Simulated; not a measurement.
All numbers below come from DFT PBE, scalar-relativistic, plane waves, PAW. All cells share a 420 eV cutoff and Γ-centred k meshes spaced at most about 0.3 Å⁻¹ (about 0.25 or finer for metals, 2π included). No spin polarisation.

All energies are static (0 K, no zero-point motion).

**Question.** Order these relaxed structures of B2F by energy, lowest first, with the energy over the lowest of them.
1. Space group P3m1 (No. 156), trigonal, a = 2.963 Å, c = 4.385 Å. B on its first site is surrounded by 3 B at 1.76 Å; B on its second site has 1 F at 1.42 Å and 3 B at 1.76 Å; around F lies 1 B at 1.42 Å.
2. Space group P6/mmm (No. 191), hexagonal, a = 2.959 Å, c = 3.822 Å. B has 3 B at 1.71 Å and 6 F at 2.56 Å; F has 12 B at 2.56 Å (long against the sum of covalent radii).
3. Space group P6/mmm (No. 191), hexagonal, a = 2.195 Å, c = 5.112 Å. B has 1 F at 1.58 Å and 1 B at 1.96 Å; around F lie 2 B at 1.58 Å.

**Answer.** 1 (0 meV/atom), 3 (587 meV/atom), 2 (605 meV/atom). Counting F atoms around B (those within 1.25 times the shortest such distance or 1.15 times the sum of covalent radii, 1.27 where that leaves under three; a plus sign parts nearer from farther groups; the shortest distance is added where it exceeds 1.18 times the sum of covalent radii; a slash parts the counts of unlike sites): cell 1 has B 1/3+3 from 2.5 Å; cell 3 has B 1; cell 2 has B 6 from 2.6 Å. Cell 1 holds B–B nets (shortest 1.76 Å); cell 3 holds B–B pairs (shortest 1.96 Å); cell 2 holds B–B nets (shortest 1.71 Å). All come from invented guesses.

The k mesh leaves some 4 meV/atom of noise in the energy of each metallic cell. Weakly bound directions are ill-defined at this level, which has no dispersion term (P3m1, P6/mmm at 7.1 Å³/atom, P6/mmm at 9.7 Å³/atom), and this can change margins and order among such cells. In P3m1, P6/mmm at 7.1 Å³/atom, P6/mmm at 9.7 Å³/atom an odd number of electrons in the primitive cell allows no gap without spin; a larger cell or a magnetic state could open one. Cells relaxed within their symmetry can be saddle points. Some types were kept out of the candidates beforehand, so the set may lack a known form.
